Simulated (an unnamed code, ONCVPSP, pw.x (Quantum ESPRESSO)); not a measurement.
# Ti: does the ONCV potential hold in the solid?

ONCVPSP 4.0.1 input, shortened (lines: element, Z, core and valence counts, functional; n l f; lmax; l rc ep ncon nbas qcut; lloc lpopt rc5 dvloc0; l nproj debl; icmod fcfact rcfact), PBE, scalar-relativistic:

```
  Ti 22.00    3    5        4      upf
    1    0    2.00
    2    0    2.00
    2    1    6.00
    3    0    2.00
    3    1    6.00
    3    2    2.00
    4    0    1.00
    4    1    1.00
    2
    0    1.95    0.00    4    9    6.60
    1    2.15    0.00    4    7    6.70
    2    2.60    0.00    4    8    6.80
    4    5    1.80    1.00
    0    2    3.60
    1    2    3.90
    2    2    3.30
    3    2.75    1.40
```

Atomic tests: cutoffs needed: 16 Ha and 18 Ha (the cutoffs (Ha) at which the residual kinetic energy of the hardest occupied pseudo-wave falls to 1 and 0.1 mHa per electron); ghost test: no bound ghost flagged; no localised positive-energy state flagged; largest excitation error: -11 meV (all-electron minus pseudo) for 3s2 3p6 3d2 4s0 4p0, out of 4 test configurations.

Crystal test: bcc Ti in pw.x 7.5, no spin, 14³ k-points, Fermi–Dirac smearing 0.01 Ry, cutoffs 50/200 Ry. The reference is all-electron LAPW (unnamed code) with the same functional, mesh and smearing; V0 and B0 come from Birch–Murnaghan fits to the pressures at five volumes. Errors are pseudo minus all-electron; Δ is the rms difference of the E(V) curves that follow from these fits, minima aligned, over ±6 % about the mean V0. Mesh and smearing are coarse, so the numbers serve the comparison and aren't converged zero-temperature values; the lattice is a test structure that the element need not adopt.

```json
{"V (Å³/atom)": "16.476", "P all-electron (GPa)": "6.10", "P pseudo (GPa)": "8.29"}
{"V (Å³/atom)": "16.909", "P all-electron (GPa)": "3.01", "P pseudo (GPa)": "5.09"}
{"V (Å³/atom)": "17.343", "P all-electron (GPa)": "0.23", "P pseudo (GPa)": "2.22"}
{"V (Å³/atom)": "17.777", "P all-electron (GPa)": "-2.25", "P pseudo (GPa)": "-0.37"}
{"V (Å³/atom)": "18.210", "P all-electron (GPa)": "-4.47", "P pseudo (GPa)": "-2.69"}
```

All-electron: a0 = 3.264 Å (V0 = 17.38 Å³/atom), B0 = 104.1 GPa.

Pseudopotential: mean pressure error (GPa): +1.99; a0 (Å): 3.284; a0 error (%): +0.63; B0 error (%): -2.2; Δ (meV/atom): 7.4. This is a poor potential for the solid.

Question: At the middle volume, how do free energy and pressure move when the wave cutoff is lowered (ecutrho kept at four times it)?

Answer:

```tsv
cutoff (Ry)	shift of F (meV/atom)	shift of P (GPa)
22	+4938.8	-193.46
30	+350.0	-24.68
40	+3.0	-0.47
```

Input at the middle volume:

```
&control
  calculation='scf', prefix='x', pseudo_dir='./', outdir='./tmp', tstress=.true., disk_io='low'
/
&system
  ibrav=0, nat=1, ntyp=1, ecutwfc=50, ecutrho=200, nbnd=14,
  occupations='smearing', smearing='fd', degauss=0.01
/
&electrons
  conv_thr=1e-09, mixing_beta=0.4, electron_maxstep=70
/
ATOMIC_SPECIES
Ti 1.0 Ti.UPF
CELL_PARAMETERS angstrom
  -1.63062743 1.63062743 1.63062743
  1.63062743 -1.63062743 1.63062743
  1.63062743 1.63062743 -1.63062743
ATOMIC_POSITIONS crystal
Ti 0.0000 0.0000 0.0000
K_POINTS automatic
14 14 14 0 0 0
```

```bash
pw.x < Ti.scf.in > Ti.scf.out
```

Lines of the output:

```
Message from routine setup:
     using ibrav=0 with symmetry is DISCOURAGED, use correct ibrav instead
     lattice parameter (alat)  =       5.3372  a.u.
     unit-cell volume          =     117.0364 (a.u.)^3
     number of electrons       =        12.00
     number of Kohn-Sham states=           14
     kinetic-energy cutoff     =      50.0000  Ry
     charge density cutoff     =     200.0000  Ry
     scf convergence threshold =      1.0E-09
     Exchange-correlation= PBE
     number of k points=   104  Fermi-Dirac smearing, width (Ry)=  0.0100
     iteration #  1     ecut=    50.00 Ry     beta= 0.40
     total energy              =    -117.17074796 Ry
     estimated scf accuracy    <       0.05861079 Ry
     iteration #  2     ecut=    50.00 Ry     beta= 0.40
     total energy              =    -117.17730809 Ry
     estimated scf accuracy    <       0.00214738 Ry
     iteration #  3     ecut=    50.00 Ry     beta= 0.40
     total energy              =    -117.17767362 Ry
     estimated scf accuracy    <       0.00011631 Ry
     iteration #  4     ecut=    50.00 Ry     beta= 0.40
     total energy              =    -117.17768258 Ry
     estimated scf accuracy    <       0.00001853 Ry
     iteration #  5     ecut=    50.00 Ry     beta= 0.40
     total energy              =    -117.17768360 Ry
     estimated scf accuracy    <       0.00000138 Ry
     iteration #  6     ecut=    50.00 Ry     beta= 0.40
     total energy              =    -117.17768376 Ry
     estimated scf accuracy    <       0.00000002 Ry
     iteration #  7     ecut=    50.00 Ry     beta= 0.40
     total energy              =    -117.17768377 Ry
     estimated scf accuracy    <          1.1E-09 Ry
     iteration #  8     ecut=    50.00 Ry     beta= 0.40
     the Fermi energy is    13.4762 ev
!    total energy              =    -117.17768377 Ry
     estimated scf accuracy    <          1.5E-10 Ry
     smearing contrib. (-TS)   =      -0.01030280 Ry
     The total energy is F=E-TS. E is the sum of the following terms:
     one-electron contribution =     -37.55117548 Ry
     hartree contribution      =      22.73983291 Ry
     xc contribution           =     -17.32278380 Ry
     ewald contribution        =     -85.03325460 Ry
     convergence has been achieved in   8 iterations
          total   stress  (Ry/bohr**3)                   (kbar)     P=       22.22
```

The run at the middle volume (104 k-points, 8 iterations) took about 20 s on one core of a shared host (Intel(R) Xeon(R) Processor @ 2.60GHz, 24 threads, 31 GiB, load 12).
